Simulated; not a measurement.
# RuN: the cost of one run

Method: DFT PBE, scalar-relativistic, plane waves, PAW, unless a step names another level.

## 1. Starting point

It takes space group F-43m (No. 216, cubic). The conventional cell has a = 4.547 Å, b = 4.547 Å, c = 4.547 Å, α = 90.00°, β = 90.00°, γ = 90.00°. Around Ru (site symmetry -43m) lie 4 N at 1.97 Å. N (site symmetry -43m) is surrounded by 4 Ru at 1.97 Å.

Coordinates:

```
Ru N
1.0
     0.00000    2.27348    2.27348
     2.27348    0.00000    2.27348
     2.27348    2.27348    0.00000
Ru N
1 1
Direct
  0.00000 0.00000 0.00000
  0.25000 0.25000 0.25000
```

It came out lowest among 19 distinct ends of the trial cells. At a tolerance of 0.05 Å it has space group F-43m (No. 216).

## 2. A stricter relaxation, on the response runs' mesh and smearing

The input, input.yaml:

```yaml
crystal:
  lattice:
    - [0.0, 2.2734761712, 2.2734761712]
    - [2.2734761712, 0.0, 2.2734761712]
    - [2.2734761712, 2.2734761712, 0.0]
  atoms:
    - { symbol: Ru, position: [0.0, 0.0, 0.0] }
    - { symbol: "N", position: [0.25, 0.25, 0.25] }
basis:
  ecutwfc: 420
kpoints:
  mp_grid: { grid: [16, 16, 16] }
hamiltonian:
  xc: pbe
scf:
  occupations: { method: gaussian, width: 0.1 }
output:
  forces: true
  stress: true
  eigenvalues: true
relax:
  adjacent_minimum: "off"
  f_tol: 0.001
  max_steps: 60
  cell: { stress_tol: 0.01 }
```

Launch:

```bash
> dft run input.yaml --threads 3 --pin off --max-ram 7680MiB --backend cpu --events-out ev --progress --plain --runs-dir out
```

What time and memory should one allow on 3 threads of Intel Xeon 6975P-C (Granite Rapids), shared host?

About 2.3 s, with a peak of 0.41 GiB.
